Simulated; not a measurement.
**ScGa5 polymorphs, one row open**

All numbers below come from DFT PBE, scalar-relativistic, plane waves, PAW. All cells share a 420 eV cutoff and Γ-centred k meshes spaced at most about 0.3 Å⁻¹ (about 0.25 or finer for metals, 2π included). No spin polarisation.

All energies are static (0 K, no zero-point motion). Rows are sorted by volume; energies count from the lowest form computed. Coordination counts all near atoms (those within 1.25 times the shortest distance at each site; a plus sign parts nearer from farther groups; a slash parts the counts of unlike sites).

```
row    form    source  atoms      coordination  V (Å³/atom)  gap on mesh (eV)  ΔE (meV/atom)
  1  P6/mmm  invented      6   Sc 14, Ga 11/14         17.9                 0             14
  2    Cmmm  invented      6      Sc 12, Ga 12         18.0                 0             28
  3  P6_322  invented     12      Sc 12, Ga 12         18.6                 0              ?
  4   F-43m  invented      6  Sc 16, Ga 6+6/16         18.6                 0            108
  5  P4/mmm  invented      6  Sc 12, Ga 1+8/12         18.7                 0              0
  6   P-6m2  invented      6      Sc 12, Ga 12         19.4                 0            168
```

The cell of row 3:

```
CELL_PARAMETERS angstrom
5.17744 0.00000 0.00000
-2.58872 4.48380 0.00000
0.00000 0.00000 9.59050
ATOMIC_POSITIONS crystal
Sc 0.33333 0.66667 0.25000
Sc 0.66667 0.33333 0.75000
Ga 0.00000 0.00000 0.25000
Ga 0.66590 0.00000 0.50000
Ga 0.00000 0.66590 0.50000
Ga 0.66590 0.66590 0.00000
Ga 0.00000 0.00000 0.75000
Ga 0.33410 0.33410 0.50000
Ga 0.00000 0.33410 0.00000
Ga 0.33410 0.00000 0.00000
Ga 0.33333 0.66667 0.75000
Ga 0.66667 0.33333 0.25000
```

Question: Estimate the missing energy, and say where the row ranks.

Answer: 67 meV/atom, which puts it above row 2 and below row 4. Counting all near atoms, row 3 has Sc 12, Ga 12 and the lowest form (row 5) has Sc 12, Ga 1+8/12.

An observed structure of this formula, if there is one, may be missing.

Cells relaxed within their symmetry can be saddle points. Some candidate types were left out of the draw beforehand, so a known form may be missing.
